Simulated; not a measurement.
# AgAu: convergence with k mesh

Crystal: AgAu.

```xyz
2
Lattice="0.0000 2.5838 2.5838 2.5838 0.0000 2.5838 2.5838 2.5838 0.0000" Properties=species:S:1:pos:R:3 pbc="T T T"
Ag    2.5838    2.5838    2.5838
Au    0.0000    0.0000    0.0000
```

The cell was built by a generator and needn't be a form met in nature.

```yaml
Program: an electronic-structure code
Task: convergence study
Functional: PBEsol
Potentials_or_basis: built-in PAW
Cutoff: "420 eV (not typed: the program's choice for these potentials)"
k_mesh: 3 × 3 × 3
Occupations: fermi-dirac, width 0.1 eV
Spin: spin-orbit coupling, no magnetisation
```

These are the settings of the first run; the series varies k mesh, with any setting tied to it.

Hardware: 2 threads of Arm Neoverse V2, with other jobs on the host.

Question: The values tried are 3 × 3 × 3, 4 × 4 × 4, 5 × 5 × 5, 7 × 7 × 7, 8 × 8 × 8, 10 × 10 × 10, 12 × 12 × 12, 15 × 15 × 15, loosest first. From which on does the pressure stay within 0.1 GPa of the tightest run that finished?

Answer: From 7 × 7 × 7 on.

| k mesh | energy less the tightest run, at zero smearing (meV/atom) | pressure (GPa) | gap on the mesh (eV) | SCF cycles | CPU time (s) | peak memory (GiB) |
| --- | --- | --- | --- | --- | --- | --- |
| 3 × 3 × 3 | -51.23 | 18.23 | 2.213 | 8 | 1.8 | 0.37 |
| 4 × 4 × 4 | -40.29 | 18.04 | 0.000 | 8 | 2.5 | 0.37 |
| 5 × 5 × 5 | 28.46 | 17.97 | - | 8 | 2.7 | 0.38 |
| 7 × 7 × 7 | 0.74 | 17.88 | 0.000 | 8 | 4.4 | 0.41 |
| 8 × 8 × 8 | 3.57 | 17.93 | 0.000 | 9 | 5.8 | 0.44 |
| 10 × 10 × 10 | -0.03 | 17.81 | 0.000 | 9 | 8.8 | 0.47 |
| 12 × 12 × 12 | 0.17 | 17.87 | 0.000 | 9 | 13 | 0.51 |
| 15 × 15 × 15 | 0.00 | 17.87 | 0.000 | 9 | 21 | 0.59 |

Against the tightest run, the energy stays within 1 meV/atom from 10 × 10 × 10 on; the gap on the mesh stays within 0.01 eV from 7 × 7 × 7 on. Meshes of other sizes hit other points, so gaps and Fermi surfaces needn't settle smoothly. The tightest run that finished is the yardstick and may itself not be fully converged.

Caveat, for the tightest run too: so large a pressure means that the cell lies far from this level's equilibrium, or that cutoff or potentials fall short; the PAW data sets come from PBE, with cores solved anew for the run's functional, which leaves a small shift of forces and pressure.
